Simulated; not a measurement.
# Notes on RbZrAgSe3

```yaml
crystal:
  lattice:
    - [8.64329, 0.00424, -0.00028]
    - [0.00199, 4.05509, -0.00058]
    - [-3.82423, -0.00327, 9.71657]
  atoms:
    - { symbol: Se, position: [0.08246, 0.74515, 0.85945] }
    - { symbol: Se, position: [0.87812, 0.27526, 0.12435] }
    - { symbol: Rb, position: [0.73451, 0.25447, 0.69930] }
    - { symbol: Rb, position: [0.26123, 0.74390, 0.29409] }
    - { symbol: Se, position: [0.44646, 0.25755, 0.11689] }
    - { symbol: Se, position: [0.56520, 0.73798, 0.88099] }
    - { symbol: Zr, position: [0.69344, 0.72013, 0.16862] }
    - { symbol: Zr, position: [0.30141, 0.24129, 0.83593] }
    - { symbol: Se, position: [0.74017, 0.76626, 0.43059] }
    - { symbol: Se, position: [0.24669, 0.25641, 0.54880] }
    - { symbol: Ag, position: [0.04971, 0.76220, 0.60755] }
    - { symbol: Ag, position: [0.93178, 0.23962, 0.38398] }
```

Level: RPBE, no spin polarisation; 420 eV; 3×5×2 (shifted by 0, 0.5, 0 steps) mesh; fermi-dirac occupations (width 0.1 eV); the program, fixed geometry.

Is it stable against the elements?

-0.98 eV an atom against the elements' usual phases (free molecules for gases, crystals otherwise, with no correction for O₂ or N₂), so it is bound against them; other compounds may still compete. Relaxing would lower it.

What is the character of the valence top and the conduction bottom?

Within 0.7 eV of the edges, the states project mainly on Se p (79 %) below the gap and on Zr d (77 %) and Se p (15 %) above it.

What does the stress say?

The pressure is 0.7 GPa (compression positive), so with the atoms held at these fractions the cell would first expand; the forces are large, so a full relaxation may end otherwise. The principal stresses -0.1, 0.6, 1.5 GPa differ, so its shape would change too.

What is the band gap?

The gap on the k mesh is 1.03 eV; the mesh may miss the band edges, so the true gap of this level can be smaller.

Origin: a cell with some sites substituted, so it need not be a known compound. Caveats: an odd or shifted mesh can miss the band edges, so this level's true gap may be smaller; atoms or cell far from equilibrium; forces of this functional can be a tenth off on these datasets.

The run behind this (12 atoms in its input) needed 2.8 min of wall time on 2 threads (processor not recorded). The program was a development build.
